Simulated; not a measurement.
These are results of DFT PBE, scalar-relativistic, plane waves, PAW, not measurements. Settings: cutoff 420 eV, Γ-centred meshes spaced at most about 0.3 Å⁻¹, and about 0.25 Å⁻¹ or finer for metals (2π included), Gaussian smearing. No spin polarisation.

These are static total energies at zero pressure.

Two forms of CaHf3O2 were relaxed alike.

A.

```yaml
crystal:
  lattice:
    - [2.88029, -7.08442, 0.00000]
    - [2.88029, 7.08442, 0.00000]
    - [0.00000, 0.00000, 2.97914]
  atoms:
    - { symbol: Ca, position: [0.50000, 0.50000, 0.00000] }
    - { symbol: Hf, position: [0.19859, 0.80141, 0.00000] }
    - { symbol: Hf, position: [0.80141, 0.19859, 0.00000] }
    - { symbol: Hf, position: [0.00000, 0.00000, 0.50000] }
    - { symbol: O, position: [0.00000, 0.50000, 0.50000] }
    - { symbol: O, position: [0.50000, 0.00000, 0.50000] }
```

B.

```yaml
crystal:
  lattice:
    - [3.34409, 0.00000, 0.00000]
    - [-1.67205, 2.89607, 0.00000]
    - [0.00000, 0.00000, 10.72475]
  atoms:
    - { symbol: Ca, position: [0.00000, 0.00000, 0.00000] }
    - { symbol: Hf, position: [0.00000, 0.00000, 0.50000] }
    - { symbol: Hf, position: [0.66667, 0.33333, 0.26645] }
    - { symbol: Hf, position: [0.33333, 0.66667, 0.73355] }
    - { symbol: O, position: [0.33333, 0.66667, 0.39101] }
    - { symbol: O, position: [0.66667, 0.33333, 0.60899] }
```

Task: Which would you expect to be lower, and how large is the difference?

Result: B is lower, by 66 meV/atom. A has space group Cmmm (No. 65), 20.3 Å³/atom and no gap on its mesh; B has space group P-3m1 (No. 164), 17.3 Å³/atom and no gap. Counting O atoms around Ca and Hf (those within 1.25 times the shortest such distance or 1.15 times the sum of covalent radii, 1.27 where that leaves under three; a plus sign parts nearer from farther groups; the shortest distance is added where it exceeds 1.18 times the sum of covalent radii; a slash parts the counts of unlike sites), A has Ca 8 from 4.1 Å, Hf 4/4 from 3.8 Å and B has Ca 6+6 from 4.6 Å, Hf 3/6. The denser one is the lower, and pressure would at first widen the difference. Both come from invented guesses.

Spin–orbit coupling, which can matter for Hf, is left out. Cells relaxed within their symmetry can be saddle points.
